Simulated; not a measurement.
CoP:

```
Co P
1.0
     2.73911    0.00000    0.00000
     0.00000    2.73911    0.00000
     0.00000    0.00000    2.96042
Co P
1 1
Cartesian
  0.0000 0.0000 0.0000
  1.3696 1.3696 1.4802
```

The cell was built by a generator and needn't be a form met in nature.

Base run:

```yaml
Program: an electronic-structure code
Functional: r2SCAN
Potentials_or_basis: built-in PAW
Cutoff: "500 eV (not typed: the program's choice for these potentials)"
k_mesh: 10 × 10 × 9
Occupations: fermi-dirac, width 0.05 eV
Spin: collinear spin, ferromagnetic start
Starting_moments: "[2.0, 0.0] μB"
Hubbard_terms: Co d U = 3 eV
```

Its results: band gap on the k mesh none (metal or under the smearing width); pressure 7.8 GPa; net moment 1.36 μB per cell; site moments Co +1.45; P +0.05 μB.

The run is repeated on the same cell with these changes: hubbard terms from Co d U = 3 eV to none; hubbard projectors from ortho-atomic (the default) to none. What comes out?

Band gap on the k mesh none (metal or under the smearing width); pressure 0.9 GPa; net moment 1.06 μB per cell; site moments Co +1.11; P +0.04 μB.

Caveats: the magnetic or orbital state may not be the lowest; a cell with one magnetic atom can't hold antiferromagnetic order, which such compounds often take; the PAW data sets come from PBE, with cores solved anew for the run's functional, which leaves a small shift of forces and pressure; the U is typed as a test and isn't derived for this compound (some runs).

Cost: of two timed runs behind this (inputs of 2 atoms), the shorter needed 19 s of wall time and the longer 20 s, on 2 threads of Arm Neoverse V1. Launch command: `dft run input.yaml --threads 2 --pin off --max-ram 5632MiB --backend cpu --events-out ev --progress --plain --runs-dir out`. The hosts were shared, and the program was a development build.
